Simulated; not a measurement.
Structure: an ordered 4-atom cell of GaBSb2 on the zincblende lattice (P-4m2), at its r2SCAN minimum. The symmetry is P-4m2 (No. 115, tetragonal); a = 3.994 Å, c = 5.800 Å in the conventional setting, 23.13 Å³ an atom. Around B lie 4 Sb at 2.36 Å; around Sb lie 2 B at 2.36 Å and 2 Ga at 2.58 Å; around Ga lie 4 Sb at 2.58 Å.

```cif
data_structure
_symmetry_space_group_name_H-M 'P-4m2'
_symmetry_Int_Tables_number 115
_cell_length_a 3.9942
_cell_length_b 3.9942
_cell_length_c 5.8004
_cell_angle_alpha 90.000
_cell_angle_beta 90.000
_cell_angle_gamma 90.000
_cell_volume 92.54
loop_
_atom_site_label
_atom_site_type_symbol
_atom_site_symmetry_multiplicity
_atom_site_Wyckoff_symbol
_atom_site_fract_x
_atom_site_fract_y
_atom_site_fract_z
_atom_site_occupancy
B1 B 1 a 0.00000 0.00000 0.00000 1
Sb1 Sb 2 g 0.00000 0.50000 0.21729 1
Ga1 Ga 1 c 0.50000 0.50000 0.50000 1
```

The questions ask for values computed with an electronic-structure code on this geometry. All values are calculated for a non-magnetic cell, which may be hypothetical.

Given (6×6×4 mesh): PBE gives no gap: the lowest nominally empty band dips 0.17 eV below the top of the last filled one (its bottom at M, the top at Γ), so the cell is a metal or semimetal at this level.

Question: How does the gap change from PBE to PBE+SOC (6×6×4)?

Answer: PBE+SOC gives no gap: the lowest nominally empty band dips 0.15 eV below the top of the last filled one (its bottom at M, the top at Γ), so the cell is a metal or semimetal at this level.

Question: What does r2SCAN give for the gap (6×6×4 mesh)?

Answer: With r2SCAN the valence top lies at Γ and the conduction bottom at M, 0.01 eV higher; the smallest vertical gap, at Γ, is 0.10 eV. (With 0.02 eV of smearing so small a gap leaves both edges partly filled, and it could close between the points sampled.)

Question: How does the gap change from PBE to HSE06 (4×4×4)?

Answer: The HSE06 gap is indirect, 0.35 eV (Γ to M), below the direct gap of 0.53 eV at Γ.

Question: Roughly how does the cost of the PBE+SOC run (6×6×4) compare with r2SCAN's (6×6×4)?

Answer: About 3 times as much (110 core-seconds against 40 core-seconds, on a shared machine).

Only the levels marked +SOC include spin-orbit coupling.

The meshes of the hybrids are coarse, so their gaps aren't converged to the digits shown.

Gaps under 0.1 eV (r2SCAN) can't be told from a closed one: the bands may be in normal order or already inverted, which a gap's size doesn't show.
